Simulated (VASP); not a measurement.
**BAs: single point with PBE**

BAs, a slab with vacuum:

```
B As
1.0
     3.38436    0.00000    0.00000
    -1.69218    2.93094    0.00000
     0.00000    0.00000   23.80000
B As
1 1
Direct
  0.33333 0.66667 0.37815
  0.66667 0.33333 0.37815
```

The cell was built by a generator and needn't be a form met in nature.

```
Program                : VASP 6.6.1
Task                   : single point
Functional             : PBE
Potentials or basis    : VASP PAW PBE potentials, release 64 (B, As)
Cutoff                 : 520 eV
k mesh                 : 9 × 9 × 1
Occupations            : gaussian, width 0.02 eV
Spin                   : no spin polarisation
Dipole correction      : yes
Further INCAR settings : ALGO = Normal; EDIFF = 1e-06; NBANDS = 11
```

| Quantity | Value |
| --- | --- |
| Band gap on the k mesh | 0.75 eV, direct |

Levels at points of the mesh, in eV from the valence-band top:
```csv
k point,band 1,band 2,band 3,band 4,band 5,band 6,band 7,band 8
"(0.00, 0.00, 0.00)",-13.82,-3.92,-1.53,-1.53,3.60,3.80,4.64,4.81
```

Wall time 42 s on 1 thread of Intel(R) Xeon(R) Platinum 8488C (Sapphire Rapids) (shared host), peak memory 0.35 GiB.

As with any semilocal functional, this PBE gap is likely too small.
